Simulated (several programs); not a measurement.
**LaScN2 (ordering on wurtzite) from semi-empirical methods to plane-wave DFT**

An ordered 4-atom cell of LaScN2 on the wurtzite lattice (P3m1), relaxed with r2SCAN in the unnamed code, was computed with several methods. It is trigonal, P3m1 (No. 156); conventional cell a = 3.820 Å, c = 5.720 Å, 18.07 Å³ an atom. Around Sc lie 4 N at 2.04–2.24 Å; around La lie 4 N at 2.32–2.57 Å; around N lie 1 Sc at 2.04 Å and 3 La at 2.32 Å; around N lie 3 Sc at 2.24 Å and 1 La at 2.57 Å. No spin polarisation. The prototype was imposed, so other structures may be more stable.

```
Sc La N
1.0
     3.81986    0.00000    0.00000
    -1.90993    3.30810    0.00000
     0.00000    0.00000    5.71957
Sc La N
1 1 2
Direct
  0.33333 0.66667 0.99611
  0.66667 0.33333 0.47649
  0.33333 0.66667 0.35227
  0.66667 0.33333 0.92513
```

Gaps and times are for a single point on this cell; volume and bulk modulus come from each method's own relaxation or energy curve at fixed shape, which is too stiff where a cell has free coordinates or axes. Times are rough, from shared hosts (Arm Neoverse V1; Intel Xeon Gold 6455B), and each method has its own mesh and cell size. A dagger marks a closed or tiny gap in a crystal that DFT finds insulating: a failure of the method or a wrong SCF state. A double dagger marks a value from a curve with shape and coordinates held. PM6 (MOPAC), PM7 (MOPAC), GFN1-xTB (tblite) treat a cluster of cells at its zone centre, which samples few k points: where these miss a band edge, the gap comes out too large for that reason alone. Gaps from k meshes are read at a limited set of points (mesh, symmetry points, PBE's band edges), so each method's own least gap may be somewhat smaller. xTB and the PM methods were fitted mostly to molecules, and can miss a solid's gap by electronvolts. Times of the plane-wave ladder aren't listed, since it ran on unlike processors and cards. d marks a direct gap, i an indirect one (no mark: not told apart), a dash a value that wasn't computed or didn't pass its checks.

```json
{"method": "light PBE (260 eV and a coarse mesh)", "kind": "light plane-wave", "gap (eV)": "1.98 i", "own volume (Å³/atom)": "–", "bulk modulus (GPa)": "–", "atoms computed": "4", "processor time": "2.4 s"}
{"method": "GFN1-xTB (tblite)", "kind": "tight binding", "gap (eV)": "0.00†", "own volume (Å³/atom)": "–", "bulk modulus (GPa)": "–", "atoms computed": "cluster", "processor time": "–"}
{"method": "PBE", "kind": "semilocal", "gap (eV)": "1.99 i", "own volume (Å³/atom)": "18.20", "bulk modulus (GPa)": "110‡", "atoms computed": "4", "processor time": "–"}
{"method": "PM7 (MOPAC)", "kind": "semi-empirical", "gap (eV)": "8.08", "own volume (Å³/atom)": "–", "bulk modulus (GPa)": "–", "atoms computed": "cluster", "processor time": "–"}
{"method": "PM6 (MOPAC)", "kind": "semi-empirical", "gap (eV)": "3.76", "own volume (Å³/atom)": "–", "bulk modulus (GPa)": "–", "atoms computed": "cluster", "processor time": "–"}
{"method": "r2SCAN", "kind": "semilocal", "gap (eV)": "2.35 i", "own volume (Å³/atom)": "18.07", "bulk modulus (GPa)": "117‡", "atoms computed": "4", "processor time": "–"}
{"method": "PBE+SOC", "kind": "semilocal", "gap (eV)": "1.98 i", "own volume (Å³/atom)": "–", "bulk modulus (GPa)": "–", "atoms computed": "4", "processor time": "–"}
{"method": "HSE06", "kind": "hybrid", "gap (eV)": "3.01 i", "own volume (Å³/atom)": "–", "bulk modulus (GPa)": "–", "atoms computed": "4", "processor time": "–"}
{"method": "PBE0", "kind": "hybrid", "gap (eV)": "3.69 i", "own volume (Å³/atom)": "–", "bulk modulus (GPa)": "–", "atoms computed": "4", "processor time": "–"}
```

Against HSE06 (3.01 eV) and with closed or daggered gaps left aside, the nearest gap at the points sampled is that of r2SCAN (-0.66 eV) and the farthest that of PM7 (MOPAC) (+5.07 eV). HSE06 is only a yardstick of convenience, and nearness to it can be luck.

Runs without a result: GFN2-xTB (tblite) (single point), GLLB-SC (GPAW) (single point), PBE/single zeta (GPAW) (single point).

Only the rows marked +SOC include spin-orbit coupling.
